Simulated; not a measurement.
**FeAg₂SnS₄, a strained cell with displaced atoms**

```yaml
crystal:
  lattice:
    - [0.01999, 5.52380, -0.01999]
    - [5.59354, 0.01999, 0.08934]
    - [2.72147, 2.79098, -5.33227]
  atoms:
    - { symbol: Fe, position: [0.97648, 0.98592, 0.01049] }
    - { symbol: Sn, position: [0.48962, 0.49310, 0.00176] }
    - { symbol: Ag, position: [0.26079, 0.74709, 0.49089] }
    - { symbol: Ag, position: [0.74160, 0.25404, 0.50833] }
    - { symbol: S, position: [0.37228, 0.37474, 0.74300] }
    - { symbol: S, position: [0.63582, 0.10202, 0.25794] }
    - { symbol: S, position: [0.89579, 0.88957, 0.73247] }
    - { symbol: S, position: [0.11579, 0.64695, 0.25685] }
```

Level: PBE, with U_eff = 4.54 eV on Fe d (atomic projectors), collinear spin; 420 eV; 4×4×4 (shifted by 0.5, 0, 0 steps) mesh; cold occupations (width 0.0314 eV); the program, fixed geometry.

Magnetic state (reached from a saved solution, and it need not be the lowest): Fe1 up.

(1) Which orbitals make up the band edges?

(2) Where is the largest force?

(3) What is the band gap?

(4) What do density and ELF say about some of the short contacts?

(5) Give the spin moments.

(6) Is the cell too large or too small?

Origin: a strained cell with displaced atoms, so it need not be a known compound. Caveats: an odd or shifted mesh can miss the band edges, so this level's true gap may be smaller; no spin-orbit coupling, which can shift this gap by tenths of an eV; atoms or cell far from equilibrium; gaps of Fe, Co and Ni magnets come out low on these datasets.

Answers

(1) Within 0.7 eV of the edges, the states project mainly on S p (66 %) and Ag d (25 %) below the gap and on S p (43 %), Sn s (23 %) and Fe d (16 %) above it.

(2) The largest is on S8: 1.92 eV/Å, components (-1.26, -0.68, 1.27). It makes 161° with the line to a nearest neighbour, Ag3 at 2.26 Å, pointing away from it.

(3) The gap on the k mesh is 0.25 eV; the mesh may miss the band edges, so the true gap of this level can be smaller.

(4) Fe–S at 2.20 Å: least valence density 0.64 e/Å³ and ELF 0.24 there. Ag–S at 2.26 Å: least valence density 0.69 e/Å³ and ELF 0.29 there. Sn–S at 2.37 Å: least valence density 0.61 e/Å³ and ELF 0.47 there. These are pseudo-fields; inside the PAW spheres they differ from the all-electron ones.

(5) Fe1 +3.25 μB of spin moment in small spheres round the atoms, which read low; net size 4.00 μB a cell.

(6) The pressure is 11.5 GPa (compression positive), so with the atoms held at these fractions the cell would first expand; the forces are large, so a full relaxation may end otherwise. The principal stresses 6.7, 11.9, 15.9 GPa differ, so its shape would change too.

The run behind this (8 atoms in its input) took 1.8 min of wall time on one thread (processor not recorded). The program was a development build.
